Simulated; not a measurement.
Method: DFT PBE, scalar-relativistic, plane waves, PAW. All cells share a 420 eV cutoff and Γ-centred k meshes spaced at most about 0.3 Å⁻¹ (about 0.25 or finer for metals, 2π included). No spin polarisation.

Temperature and zero-point effects are left out.

Two relaxed structures of HfBeS3:

A.

```xyz
5
Lattice="4.3107 0.0000 0.0000 0.0000 4.3107 0.0000 0.0000 0.0000 4.3107" Properties=species:S:1:pos:R:3 pbc="T T T"
Hf    0.0000    0.0000    0.0000
Be    2.1553    2.1553    2.1553
S     0.0000    2.1553    2.1553
S     2.1553    2.1553    0.0000
S     2.1553    0.0000    2.1553
```

B.

```xyz
5
Lattice="4.9208 0.0000 0.0000 0.0000 4.9208 0.0000 0.0000 0.0000 4.9208" Properties=species:S:1:pos:R:3 pbc="T T T"
Hf    0.0000    0.0000    0.0000
Be    2.4604    2.4604    2.4604
S     2.4604    0.0000    0.0000
S     0.0000    2.4604    0.0000
S     0.0000    0.0000    2.4604
```

Problem. Which form is favoured at zero pressure, and by what margin per atom?

Solution. A is lower, by 252 meV/atom. A has the cubic perovskite type, space group Pm-3m (No. 221), 16.0 Å³/atom and no gap on its mesh; B has the cubic perovskite type, space group Pm-3m (No. 221), 23.8 Å³/atom and no gap. Counting S atoms around Be and Hf (those within 1.25 times the shortest such distance or 1.15 times the sum of covalent radii; the shortest distance is added where it is long for a bond), A has Hf 12, Be 6 and B has Hf 6, Be 12 from 3.5 Å. The denser one is the lower, and pressure would at first widen the difference. In A, around Hf lie 12 S at 3.05 Å; Be has 6 S at 2.16 Å; S has 2 Be at 2.16 Å, 4 Hf at 3.05 Å and 8 S at 3.05 Å. In B, Hf has 6 S at 2.46 Å; Be has 12 S at 3.48 Å (long contacts); S has 2 Hf at 2.46 Å, 4 Be at 3.48 Å and 8 S at 3.48 Å. Both come from invented guesses.

Spin–orbit coupling, which can matter for Hf, is left out. The zero gap of Pm-3m at 16.0 Å³/atom, Pm-3m at 23.8 Å³/atom may come from the functional, which often closes small gaps. Cells relaxed within their symmetry can be saddle points.
